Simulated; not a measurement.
## Cu3N: computed DOS

Space group Fm-3m (No. 225). a = 5.580 Å, b = 5.580 Å, c = 5.580 Å, α = 90.00°, β = 90.00°, γ = 90.00°
```tsv
atom	site	symmetry	x	y	z
N	4a	m-3m	0.0000	0.0000	0.0000
Cu	4b	m-3m	0.5000	0.0000	0.0000
Cu	8c	-43m	0.2500	0.7500	0.7500
```

The runs use the primitive cell with vectors (0.000, 2.790, 2.790), (2.790, 0.000, 2.790), (2.790, 2.790, 0.000) Å, to which the k mesh refers.

The cell was built from the D03 type and relaxed in the same program, and has space group Fm-3m; it needn't be a known or the stable phase.

Method: DFT, PBE, all-electron LAPW, scalar-relativistic.

The runs use a Γ-centred 11×11×11 k mesh, Fermi–Dirac smearing of 0.05 eV, basis error target 1 meV/atom, no spin polarisation.

States per eV and cell, averaged over 0.6 eV, from -7.0 to 6.6 eV, with energies (bin centres) from the Fermi level; empty bins are left out. The partial columns, the largest 4 alone, are projections on Löwdin-orthogonalised atomic shells (those that the program's projection atoms carry: the occupied ones and, for some elements, an empty d or f shell; other empty shells have no column), summed over atoms of an element. Weights on diffuse s and p shells depend on that basis and aren't pure angular character.

```tsv
E (eV)	total	Cu 3d	N 2p	Cu 4s	N 2s
-6.8	0.93	0.13	0.30	0.46	0.03
-6.2	2.22	0.42	0.73	0.95	0.09
-5.6	0.56	0.15	0.21	0.18	0.02
-5.0	1.61	0.64	0.63	0.31	0.00
-4.4	4.63	2.51	1.71	0.32	0.00
-3.8	4.60	3.98	0.34	0.23	0.01
-3.2	10.54	9.95	0.34	0.10	0.05
-2.6	7.68	7.22	0.16	0.12	0.10
-2.0	10.99	10.35	0.28	0.21	0.08
-1.4	11.02	10.26	0.48	0.18	0.06
-0.8	3.07	2.02	0.69	0.24	0.04
-0.2	2.58	1.18	1.26	0.06	0.01
0.4	1.41	0.25	0.62	0.39	0.05
1.0	1.00	0.14	0.23	0.45	0.05
1.6	0.41	0.05	0.07	0.18	0.01
2.2	0.08	0.01	0.02	0.03	0.00
2.8	1.65	0.16	0.54	0.84	0.00
3.4	0.97	0.07	0.23	0.54	0.00
4.0	2.60	0.13	0.62	1.50	0.00
4.6	1.28	0.05	0.13	0.53	0.00
5.2	2.43	0.06	0.18	0.16	0.00
5.8	0.99	0.02	0.05	0.07	0.00
6.4	0.59	0.01	0.01	0.06	0.00
```

(1) Where is the centre of the filled Cu 3d states between -14 eV and the top of the filled states?

Answers

(1) -2.54 eV from the Fermi level.

Cost: the run behind this (4 atoms in its input) took 40 s of wall time on one thread (processor not recorded). Launch command: `dft run input.yaml --threads 1 --pin off --max-ram 3072MiB --backend cpu --events-out ev --progress --plain --runs-dir out`. The program was a development build.
